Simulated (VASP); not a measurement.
TaBe2 under changes of volume

One of the cells (14.772 Å³/atom); the others are scaled copies at fixed shape and fractional positions:

```
Ta Be
1.0
     0.00000    2.80872    2.80872
     2.80872    0.00000    2.80872
     2.80872    2.80872    0.00000
Ta Be
1 2
Direct
  0.00000 0.00000 0.00000
  0.25000 0.25000 0.25000
  0.75000 0.75000 0.75000
```

The cell was built by a generator and needn't be a form met in nature.

```yaml
Program: VASP 6.6.1
Functional: PBE
Potentials_or_basis: VASP PAW PBE potentials, release 64 (Ta_pv, Be)
Cutoff: 520 eV
k_mesh: 8 × 8 × 8
Occupations: fermi-dirac, width 0.05 eV
Spin: no spin polarisation
```

```csv
volume (Å³/atom),energy over the lowest point (meV/atom),pressure (GPa)
13.613,?,?
13.903,8.99,5.0
14.193,1.98,2.6
14.772,0.00,-1.5
15.061,4.32,-3.3
15.351,11.75,-5.0
```

What does the run at 13.613 Å³/atom give?

Energy over the lowest point 20.52 meV/atom; pressure 7.6 GPa.

Worked out: A Birch-Murnaghan fit of order 3 (a polynomial in V^(-2/3)) to the other rows has its minimum at 14.55 Å³/atom with B0 = V·E''(V) = 102 GPa and B' = 3.8. It gives 20.57 meV/atom at 13.613 Å³/atom, against the run's 20.52, and -dE/dV = 7.7 GPa, against 7.6.

Energies are extrapolated to zero smearing.

Cost: 6 timed runs behind this (PBE equation of state; inputs of 3 atoms) took 34 to 40 s of wall time each (median 37 s), on one MPI rank of AMD EPYC 7R43 (Zen 3). Launch command: `mpirun -np 1 vasp_std > vasp.out`. The hosts were shared with other jobs, which can slow a run.
